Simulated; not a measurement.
**Structure search: one ZrTa3N4 candidate**

These are results of DFT PBE, scalar-relativistic, plane waves, PAW, not measurements. Cutoff 420 eV, Gaussian smearing, Γ-centred meshes. Cell and atoms relax first on a coarse mesh, the cell is then made exact in the group found at 0.06 to 0.08 Å, and last on a converged mesh; the steps can't lower the symmetry of their start. No spin polarisation.

The guess for ZrTa3N4 was proposed by analogy with related compounds (P-6m2, No. 187). Its size is a guess.

```
CELL_PARAMETERS angstrom
2.99977 0.00000 0.00000
-1.49989 2.59788 0.00000
0.00000 0.00000 11.91830
ATOMIC_POSITIONS crystal
Zr 0.00000 0.00000 0.00000
Ta 0.00000 0.00000 0.50000
Ta 0.00000 0.00000 0.75000
Ta 0.00000 0.00000 0.25000
N 0.33333 0.66667 0.62500
N 0.33333 0.66667 0.37500
N 0.33333 0.66667 0.87500
N 0.33333 0.66667 0.12500
```

Energies over the elements count from the elements' standard structures at the same level (N₂ as a molecule), with no fitted energy shifts.

Q: Where does the relaxation end?

A: The symmetry stays P-6m2 (No. 187). The volume per atom shrinks by 3.2 %, from 11.6 to 11.2 Å³. The shortest distance goes from 2.28 Å (Ta–N and Zr–N) to 2.20 Å (Ta–N). Conventional cell: a = 2.987 Å, c = 11.637 Å. Zr has 6 N at 2.32 Å, 2 Ta at 2.93 Å and 6 Zr at 2.99 Å; Ta on a site of symmetry -6m2 has 6 N at 2.24 Å and 8 Ta at 2.89–2.99 Å; around Ta on a site of symmetry 3m lie 6 N at 2.20–2.26 Å, 7 Ta at 2.89–2.99 Å and 1 Zr at 2.93 Å; N on its first site has 6 Ta at 2.24–2.26 Å; around N on its second site lie 3 Ta at 2.20 Å and 3 Zr at 2.32 Å.

```cif
data_structure
_symmetry_space_group_name_H-M 'P-6m2'
_symmetry_Int_Tables_number 187
_cell_length_a 2.9874
_cell_length_b 2.9874
_cell_length_c 11.6370
_cell_angle_alpha 90.000
_cell_angle_beta 90.000
_cell_angle_gamma 120.000
_cell_volume 89.94
loop_
_atom_site_label
_atom_site_type_symbol
_atom_site_symmetry_multiplicity
_atom_site_Wyckoff_symbol
_atom_site_fract_x
_atom_site_fract_y
_atom_site_fract_z
_atom_site_occupancy
Zr1 Zr 1 a 0.00000 0.00000 0.00000 1
Ta1 Ta 1 b 0.00000 0.00000 0.50000 1
Ta2 Ta 2 g 0.00000 0.00000 0.74810 1
N1 N 2 h 0.33333 0.66667 0.62320 1
N2 N 2 h 0.33333 0.66667 0.86612 1
```

Q: How does it come out in energy, and is it a metal?

A: The energy over the elements is −1.17 eV/atom. The gap on the 12×12×4 mesh of the 8-atom cell is 0 eV (a metal).

Whether it is stable depends on the other phases of the system, which aren't compared here.

The last run used Gaussian smearing of 0.10 eV. Spin–orbit coupling, which can matter for Ta, is left out. A later test with randomly moved atoms came back to the same energy, though modes that don't fit the test's cell weren't probed.

Wall-clock times with 8 atoms in the input, where recorded: PBE single point (2 runs), 18 s each; PBE cell relaxation (2 runs), 17 s to 2 min each. They ran on one thread of Intel Xeon Platinum 8259CL (Skylake/Cascade Lake). Launch command: `dft run input.yaml --threads 1 --pin off --max-ram 2560MiB --backend cpu --events-out ev --progress --plain --runs-dir out`. The times give a sense of scale, and aren't a controlled comparison. The hosts were shared with other jobs. The program was a development build.
